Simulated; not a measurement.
A trial cell of GeAs₂, before relaxation:

```cif
data_structure
_symmetry_space_group_name_H-M 'P-1'
_symmetry_Int_Tables_number 2
_cell_length_a 3.7706
_cell_length_b 5.9538
_cell_length_c 6.2091
_cell_angle_alpha 80.750
_cell_angle_beta 73.850
_cell_angle_gamma 81.780
_cell_volume 131.44
loop_
_atom_site_label
_atom_site_type_symbol
_atom_site_symmetry_multiplicity
_atom_site_Wyckoff_symbol
_atom_site_fract_x
_atom_site_fract_y
_atom_site_fract_z
_atom_site_occupancy
Ge1 Ge 2 i 0.60700 0.13950 0.96280 1
As1 As 2 i 0.44239 0.22834 0.66245 1
As2 As 2 i 0.18239 0.30850 0.19424 1
```

Computed with an electronic-structure code, DFT PBE, scalar-relativistic, plane waves, PAW. Cutoff 420 eV, Gaussian smearing, Γ-centred meshes. Cell and atoms relax first on a coarse mesh, the cell is then made exact in the group found at 0.06 to 0.08 Å, and last on a converged mesh; the steps can't lower the symmetry of their start. No spin polarisation.

A guess keeps its type if space group and coordination stay and the shape of the cell changes little (axis ratios within about 15 %, angles within 6°); the volume may change.

Problem. Does it keep its structure type, or change into something else?

Solution. It doesn't keep its type. The symmetry goes from P-1 (No. 2) to Cmcm (No. 63). The volume per atom shrinks by 8.1 %, from 21.9 to 20.1 Å³. The shortest distance goes from 1.88 Å (Ge–Ge) to 2.70 Å (Ge–As). Counting neighbours within 15 % of an atom's shortest distance, the start has As 1, Ge 3 and the end As 6, Ge 6. In detail, at the end Ge has 6 As at 2.70–2.73 Å; As on its first site has 2 Ge at 2.70 Å and 4 As at 2.73–2.74 Å; around As on its second site lie 4 Ge at 2.71–2.73 Å and 2 As at 2.74 Å.

```yaml
crystal:
  lattice:
    - [1.93714, -5.71352, 0.00000]
    - [1.93714, 5.71352, 0.00000]
    - [0.00000, 0.00000, 5.45766]
  atoms:
    - { symbol: Ge, position: [0.16617, 0.83383, 0.75000] }
    - { symbol: Ge, position: [0.83383, 0.16617, 0.25000] }
    - { symbol: As, position: [0.50220, 0.49780, 0.75000] }
    - { symbol: As, position: [0.49780, 0.50220, 0.25000] }
    - { symbol: As, position: [0.83252, 0.16748, 0.75000] }
    - { symbol: As, position: [0.16748, 0.83252, 0.25000] }
```

Energies over the elements count from the elements' standard structures at the same level, with no fitted energy shifts.

Problem. At what energy does it end?

Solution. +0.12 eV/atom. A positive value: parting into the elements would lower its energy.

The last run used an 8×6×6 mesh (in the run's order of axes) for its 6-atom cell and Gaussian smearing of 0.10 eV. The end has P2_1/m (No. 11) at a tolerance of 0.01 Å; the cell shown is made exact in the group found at 0.05 Å. The reference form of As is held partly by dispersion forces, which this level lacks. Symmetry constrained the relaxation, so the result can be a saddle point. Another cell of the same search, in P-42_1m, lies 150 meV/atom lower, so this cell isn't the stable form at this level.

Run times: 3 of the runs behind this (PBE cell relaxation; inputs of 6 atoms) took 2.8 to 3.1 min of wall time each, on one thread of Intel Xeon at 2.7 GHz. Launch command: `dft run input.yaml --threads 1 --pin off --max-ram 2560MiB --backend cpu --events-out ev --progress --plain --runs-dir out`. The hosts were shared, and the program was a development build.
